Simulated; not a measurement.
Calculated ¹⁷O NMR of the central transition for WO3 at a changed volume

Cell: a Materials Project structure (computed, not necessarily an observed phase), relaxed with PBE at fixed cell and then changed (volume scaled by 1.06).

Space group P4/ncc:1 (No. 130); a = 5.3393, c = 8.0541 Å.

| site | Wyckoff | site symmetry | x | y | z |
| --- | --- | --- | --- | --- | --- |
| W | 4c | 4.. | 0.0000 | 0.5000 | 0.2161 |
| O5 | 8f | ..2 | 0.2982 | 0.2982 | 0.7500 |
| O13 | 4c | 4.. | 0.0000 | 0.5000 | 0.9938 |

One atom of each set is listed.

Level of theory: DFT, PBE, plane waves and PAW, scalar-relativistic, 420 eV cutoff, Γ-centred 4×4×3 k-points, Fermi–Dirac smearing 0.02 eV.

¹⁷O has I = 5/2 and Q = -25.58 mb (Pyykkö 2018); at 9.4 T its Larmor frequency is ν₀ = 54.3 MHz. Only the quadrupole interaction is simulated: positions count from each site's isotropic chemical shift, and J coupling is left out, as are shift anisotropy and dipolar coupling, which fast spinning averages.

Simulated pattern of one O site (fast magic-angle spinning, Gaussian broadening 0.1 kHz):

```
offset (kHz)  height
      -3.093       0
      -2.993       2
      -2.892       8
      -2.791       9
      -2.690       9
      -2.589       9
      -2.488      10
      -2.387      10
      -2.286      15
      -2.185      31
      -2.084      36
      -1.983      40
      -1.882      44
      -1.781      53
      -1.680      86
      -1.579     100
      -1.478      78
      -1.378      71
      -1.277      68
      -1.176      69
      -1.075      72
      -0.974      79
      -0.873      98
      -0.772      95
      -0.671      73
      -0.570      64
      -0.469      57
      -0.368      53
      -0.267      49
      -0.166      33
      -0.065       4
       0.036       0
```

Question: Which |C_Q| and η does the pattern imply?

Answer: The pattern spans 2.81 kHz before broadening and its centre of gravity is at -1.21 kHz, which fixes P_Q; the places of the horns and steps fix η. That gives P_Q = 3.31 MHz, |C_Q| = 3.22 MHz and η = 0.42, the values that the calculation gives site O5 (2 W at 1.94 Å, angle 158°). The other sites have |C_Q| = 1.46 MHz. The sign of C_Q can't be read from the pattern.

At O5 V_zz points along the line of its two bonds (within 11°).

Without spin–orbit coupling the gradients at and beside W can be off by some per cent, at some sites by more. At this changed cell the PBE pressure is -9 GPa. The atoms aren't relaxed in the changed cell (largest force 1.3 eV/Å).

The run took 37 s of wall time (37 s of CPU time) and 0.58 GiB at its peak, on 1 thread of Arm Neoverse N1 (aarch64; 8 cores open to the job, memory cap 3.0 GiB, no GPU), a shared host with a load of 0.7 a core.
